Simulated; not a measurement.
Computed with an electronic-structure code, DFT PBE, scalar-relativistic, plane waves, PAW. Settings: cutoff 420 eV, Γ-centred meshes spaced at most about 0.3 Å⁻¹, and about 0.25 Å⁻¹ or finer for metals (2π included), Gaussian smearing. No spin polarisation.

These are static total energies at zero pressure.

Compare these two cells of Ta2NiP4, each relaxed at this level.

A.

```
Ta Ni P
1.0
    -2.88252    2.88252    3.22126
     2.88252   -2.88252    3.22126
     2.88252    2.88252   -3.22126
Ta Ni P
2 1 4
Direct
  0.50000 0.00000 0.50000
  0.00000 0.50000 0.50000
  0.50000 0.50000 0.00000
  0.50000 0.50000 0.50000
  0.00000 0.00000 0.50000
  0.50000 0.00000 0.00000
  0.00000 0.50000 0.00000
```

B.

```
Ta Ni P
1.0
    -2.96458    2.96458    3.20030
     2.96458   -2.96458    3.20030
     2.96458    2.96458   -3.20030
Ta Ni P
2 1 4
Direct
  0.75000 0.25000 0.50000
  0.25000 0.75000 0.50000
  0.00000 0.00000 0.00000
  0.26471 0.26471 0.52943
  0.26471 0.73529 0.00000
  0.73529 0.73529 0.47057
  0.73529 0.26471 0.00000
```

Question: Which would you expect to be lower, and how large is the difference?

Answer: A is lower, by 147 meV/atom. A has space group I4/mmm (No. 139), 15.3 Å³/atom and no gap on its mesh; B has space group I4/mmm (No. 139), 16.1 Å³/atom and no gap. Counting P atoms around Ni and Ta (those within 1.25 times the shortest such distance or 1.15 times the sum of covalent radii), A has Ta 8, Ni 8 and B has Ta 8, Ni 4. The denser one is the lower, and pressure would at first widen the difference. In A, Ta is surrounded by 8 P at 2.60 Å, 2 Ni at 2.88 Å and 2 Ta at 3.22 Å; Ni has 8 P at 2.60 Å and 4 Ta at 2.88 Å; P is surrounded by 2 Ni at 2.60 Å, 4 Ta at 2.60 Å, 4 P at 2.88 Å and 2 P at 3.22 Å. In B, Ta is surrounded by 8 P at 2.64 Å, 2 Ta at 3.20 Å and 4 Ni at 3.37 Å; Ni is surrounded by 4 P at 2.22 Å and 8 Ta at 3.37 Å; P has 1 Ni at 2.22 Å and 4 Ta at 2.64 Å. Both come from invented guesses. The lowest form computed isn't among them: it has space group P-3m1 (No. 164), 15.1 Å³/atom and lies 0.31 eV/atom below the best shown.

These runs have no spin–orbit coupling, which can matter for Ta. A magnetic state wasn't ruled out in cells without spin, among them I4/mmm at 15.3 Å³/atom, I4/mmm at 16.1 Å³/atom. Cells relaxed within their symmetry can be saddle points. Some structure types and database cells were kept out of the candidates from the start, so a known form may be missing.
